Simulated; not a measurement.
Computed Hubbard U of ThIr₅ under several protocols (linear response)

```
Th Ir
1.0
     5.28840    0.00000    0.00000
    -2.64420    4.57989    0.00000
     0.00000    0.00000    4.33868
Th Ir
1 5
Direct
  0.00000 0.00000 0.00000
  0.33333 0.66667 0.00000
  0.66667 0.33333 0.00000
  0.50000 0.00000 0.50000
  0.50000 0.50000 0.50000
  0.00000 0.50000 0.50000
```

Plane waves and PAW, scalar-relativistic (no spin–orbit coupling), 6×6×6 k-mesh, space group P6/mmm; spin: none. U acts on the Th 5f shell and is computed by perturbation theory on the q mesh given, once or until it repeats.

Task: Which U does each protocol give?

Result: 
| functional | mode | start | q mesh | projectors | cutoff (eV) | U (eV) | occupation in the last response cycle | gap with U |
| --- | --- | --- | --- | --- | --- | --- | --- | --- |
| PBE | one shot | U = 0 | 2×2×2 | all electron orthogonalised atomic | 420 | Th 5f: 2.33 | 0.69 | zero (metallic on this mesh) |
| PBE | self-consistent | U = 0 | 2×2×2 | all electron orthogonalised atomic | 420 | Th 5f: 2.14 | 0.53 | zero (metallic on this mesh) |
| PBE | one shot | U = 0 | 3×3×3 | all electron orthogonalised atomic | 420 | Th 5f: 2.34 | 0.69 | zero (metallic on this mesh) |
| PBEsol | one shot | U = 0 | 2×2×2 | all electron orthogonalised atomic | 420 | Th 5f: 2.33 | 0.68 | zero (metallic on this mesh) |
| PBE | one shot | U = 0 | 2×2×2 | atomic | 420 | Th 5f: 1.43 | 1.19 | zero (metallic on this mesh) |

U is the difference of the inverse responses of the shell's occupation to a shift of its level, χ0⁻¹ − χ⁻¹. For the run that gives 1.43 eV: 1/(-0.4427) − 1/(-0.271) = -2.26 + 3.69 = 1.43 eV. χ0 is the response at fixed potentials; the self-consistent χ is smaller in size, because the electrons' repulsion opposes the change. With all else alike, changing the q mesh from 2×2×2 to 3×3×3 moves U by +0.01 eV; changing the projectors from all electron orthogonalised atomic to atomic moves U by -0.90 eV; changing the functional from PBE to PBEsol leaves U the same to 0.01 eV; changing the mode from one shot to self-consistent moves U by -0.19 eV. The values for Th 5f spread over 0.9 eV, so a U holds for its own projectors and protocol alone.

Caveats: filled bands differ between k-points; the cell was built from a structure type's sites at the measured volume.

Timing: 5 timed runs behind this (inputs of 6 atoms) needed 40 s to 2.4 min of wall time each (median 41 s), on 8 threads of Arm Neoverse V1. Launch command: `dft run input.yaml --threads 8 --pin off --max-ram 12288MiB --backend cpu --events-out ev --progress --plain --runs-dir out`. The hosts were shared, so the times are rough. The program was a development build.
